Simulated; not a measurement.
Theory: DFT PBE, scalar-relativistic, plane waves, PAW. All cells share a 420 eV cutoff and Γ-centred k meshes spaced at most about 0.3 Å⁻¹ (about 0.25 or finer for metals, 2π included). No spin polarisation in the final relaxations.

Each of these unrelaxed guesses is relaxed in cell and atoms within its symmetry. A guess keeps its type if space group and coordination stay and the shape of the cell changes little (axis ratios within about 15 %, angles within 6°); the volume may change.

1. Cd3TeSe2

```
CELL_PARAMETERS angstrom
6.29217 0.00000 0.00000
-3.14609 5.44918 0.00000
0.00000 0.00000 4.41943
ATOMIC_POSITIONS crystal
Cd 0.50000 0.50000 0.45952
Cd 0.50000 0.00000 0.45952
Cd 0.00000 0.50000 0.45952
Te 0.00000 0.00000 0.88881
Se 0.66667 0.33333 0.96314
Se 0.33333 0.66667 0.96314
```

2. CoRu3 (collinear spin from parallel moments)

```
CELL_PARAMETERS angstrom
2.61494 -3.69808 0.00000
2.61494 3.69808 0.00000
0.00000 0.00000 2.61494
ATOMIC_POSITIONS crystal
Co 0.00000 0.00000 0.50000
Ru 0.00000 0.50000 0.00000
Ru 0.50000 0.00000 0.00000
Ru 0.50000 0.50000 0.50000
```

3. Mg2CdS

```
CELL_PARAMETERS angstrom
2.15697 1.24532 5.43892
-2.15697 1.24532 5.43892
0.00000 -2.49065 5.43892
ATOMIC_POSITIONS crystal
Mg 0.08197 0.08197 0.08197
Mg 0.91803 0.91803 0.91803
Cd 0.50000 0.50000 0.50000
S 0.00000 0.00000 0.00000
```

Task: Which guesses survive the relaxation?

Result: Guesses 2 and 3 keep their type.

```
guess  kept  start group  end group  V start (Å³/atom)  V end  b/a and c/a, end over start  nearest neighbours start  nearest neighbours end
    1    no         P6mm     P6/mmm               25.3   27.5                            -         Cd 8, Se 6, Te 18        Cd 4, Se 6, Te 8
    2   yes         Cmmm       Cmmm               12.6   13.1                   1.00, 1.01              Co 12, Ru 12            Co 12, Ru 12
    3   yes         R-3m       R-3m               21.9   33.3                   1.00, 0.99           Cd 6, Mg 1, S 2         Cd 6, Mg 1, S 2
```

Neighbours count within 15 % of an atom's shortest distance; end groups are read at 0.02 Å (0.05 Å in metals).

These runs have no spin–orbit coupling, which can matter for Te. Trial moments died out on the coarse mesh in CoRu3 Cmmm; another magnetic start might hold. Cells relaxed within their symmetry can be saddle points.

Wall-clock times, where recorded: PBE single point (4 atoms), 5.5 s on 4 threads; PBE cell relaxation (3 runs, 4 to 6 atoms), 52 s to 2.5 min each on 1 to 4 threads. They ran on Arm Neoverse V1 or Arm Neoverse V2. Launch command of the longest: `dft run input.yaml --threads 1 --pin off --max-ram 2560MiB --backend cpu --events-out ev --progress --plain --runs-dir out`. The times give a sense of scale, and aren't a controlled comparison. The hosts were shared, so the times are rough. The program was a development build.
